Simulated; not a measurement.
# Trial structures of Mo3As: starts and ends

Theory: DFT PBE, scalar-relativistic, plane waves, PAW. Settings: cutoff 420 eV, Γ-centred meshes spaced at most about 0.3 Å⁻¹, and about 0.25 Å⁻¹ or finer for metals (2π included), Gaussian smearing. No spin polarisation in the final relaxations.

Each guess was relaxed in cell and atoms at zero pressure, within the symmetry of its start. Temperature and zero-point effects are left out. Coordination counts Mo atoms around As (those within 1.25 times the shortest such distance or 1.15 times the sum of covalent radii).

```json
{"guess": "1", "made from": "MoRh3 type", "start group": "P6_3/mmc", "V start (Å³/atom)": "18.6", "end group": "P6_3/mmc (Ni3Sn (D0_19))", "V end (Å³/atom)": "15.4", "coordination at the end": "As 12", "gap on mesh (eV)": "0", "E over the lowest end (meV/atom)": "0"}
{"guess": "2", "made from": "random cell", "start group": "Im-3m", "V start (Å³/atom)": "21.2", "end group": "Im-3m", "V end (Å³/atom)": "17.6", "coordination at the end": "As 6", "gap on mesh (eV)": "0", "E over the lowest end (meV/atom)": "816"}
{"guess": "3", "made from": "ZrCl3 type", "start group": "P6_3/mcm", "V start (Å³/atom)": "21.1", "end group": "P6_3/mcm", "V end (Å³/atom)": "16.3", "coordination at the end": "As 6", "gap on mesh (eV)": "0", "E over the lowest end (meV/atom)": "457"}
{"guess": "4", "made from": "random cell", "start group": "P-6m2", "V start (Å³/atom)": "18.6", "end group": "?", "V end (Å³/atom)": "?", "coordination at the end": "?", "gap on mesh (eV)": "?", "E over the lowest end (meV/atom)": "?"}
```

Guess 4 as it starts:

```xyz
4
Lattice="3.9612 0.0000 0.0000 -1.9806 3.4305 0.0000 0.0000 0.0000 5.4733" Properties=species:S:1:pos:R:3 pbc="T T T"
Mo    1.9806    1.1435    4.4132
Mo    1.9806    1.1435    1.0601
Mo    0.0000    2.2870    0.0000
As    1.9806    1.1435    2.7367
```

Question: Fill in the missing row: what does this guess relax into, and where does it rank?

Answer: It ends in space group P-6m2 (No. 187), with a = 3.020 Å, c = 8.893 Å, 17.6 Å³/atom and no gap. It lies 0.46 eV/atom over the lowest end, within the noise of guess 3 and below guess 2. Counting Mo atoms around As, this end has As 2 and the lowest (guess 1) has As 12.

```cif
data_structure
_symmetry_space_group_name_H-M 'P-6m2'
_symmetry_Int_Tables_number 187
_cell_length_a 3.0204
_cell_length_b 3.0204
_cell_length_c 8.8930
_cell_angle_alpha 90.000
_cell_angle_beta 90.000
_cell_angle_gamma 120.000
_cell_volume 70.26
loop_
_atom_site_label
_atom_site_type_symbol
_atom_site_symmetry_multiplicity
_atom_site_Wyckoff_symbol
_atom_site_fract_x
_atom_site_fract_y
_atom_site_fract_z
_atom_site_occupancy
Mo1 Mo 2 i 0.66667 0.33333 0.77469 1
Mo2 Mo 1 c 0.33333 0.66667 0.00000 1
As1 As 1 f 0.66667 0.33333 0.50000 1
```

Formation energies are uncorrected and refer to the elements' standard structures at the same level.

Question: Is the lowest end bound against the elements?

Answer: No: its formation energy is +0.13 eV/atom. It can't be a ground state, since the elements alone are lower.

For metals, differences of a few meV/atom aren't resolved. The reference form of As is held partly by dispersion forces, which this level lacks. Cells relaxed within their symmetry can be saddle points. A lower structure may well exist outside this small set. Some types were kept out of the candidates beforehand, so the set may lack a known form.

Time and hardware: 4 of the runs behind this (PBE cell relaxation; inputs of 4 to 8 atoms) took 42 s to 4.2 min of wall time each, on one thread of Arm Neoverse V1. Launch command: `dft run input.yaml --threads 1 --pin off --max-ram 2560MiB --backend cpu --events-out ev --progress --plain --runs-dir out`. The hosts were shared with other jobs. The program was a development build.
